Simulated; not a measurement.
KI built on the NiAs prototype, relaxed with r2SCAN, was run in a plane-wave code under altered settings. All numbers are computed, without spin polarisation but where a row says otherwise.

```
CELL_PARAMETERS angstrom
4.90001 0.00000 0.00000
-2.45001 4.24353 0.00000
0.00000 0.00000 8.58999
ATOMIC_POSITIONS crystal
K 0.00000 0.00000 0.00000
K 0.00000 0.00000 0.50000
I 0.33333 0.66667 0.25000
I 0.66667 0.33333 0.75000
```

The base run's other keys:
```yaml
kpoints:
  mp_grid: { grid: [6, 6, 2] }
hamiltonian:
  xc: hse06
scf:
  occupations: { method: fixed }
  n_extra_bands: 5
```

It takes 12 iterations with 3491 plane waves at 420 eV and 14 k points, and leaves a mean stress of +0.26 GPa. The gap over this mesh is 4.851 eV.

Outcomes, with energy and stress as changes against the base:
```csv
setting,outcome,ΔF (meV/atom),Δ mean stress (GPa),gap on the mesh (eV),iterations
scf.exx.max_outer_iter: 1,refused,–,–,–,–
"PBE hybrid, exx coeff 0.05, omega 0.3 1/Å",converged,–,+0.2,4.013,9
scf.convergence.dr2_threshold: 0.01,"converged, warned",0.0,0.0,4.851,14
```
A dash marks a value that wasn't obtained or can't be compared. Stress is positive in compression. The base's mesh is coarse for a hybrid, so its own values aren't converged.

- scf.exx.max_outer_iter: 1. The input is refused before any iteration. Error: invalid value for `scf.exx.max_outer_iter`: an exchange loop that starts behind the semilocal warm-up accepts no state before cycle 2, and this deck runs one: type 2 or more, or drop the key
- PBE hybrid, exx coeff 0.05, omega 0.3 1/Å. That is 5 % exact exchange, screened with ω = 0.3 1/Å, against HSE06's 25 % screened at 0.208 1/Å. The mean stress moves by +0.2 GPa and the gap on the mesh by -0.838 eV (to 4.013). Totals of different functionals aren't comparable.
- scf.convergence.dr2_threshold: 0.01. It converges in 14 iterations against the base's 12. Even so loose a threshold leaves the results unchanged here, which can't be counted on. Warned: force scf threshold loose.

Within 1 meV an atom, 0.1 GPa and 0.005 eV of the base stay: scf.convergence.dr2_threshold: 0.01.

No spin-orbit coupling is included; it can move band edges with weight on the heavy atoms by tenths of an eV.

The meshes of the hybrids are coarse, so their gaps aren't converged to the digits shown.
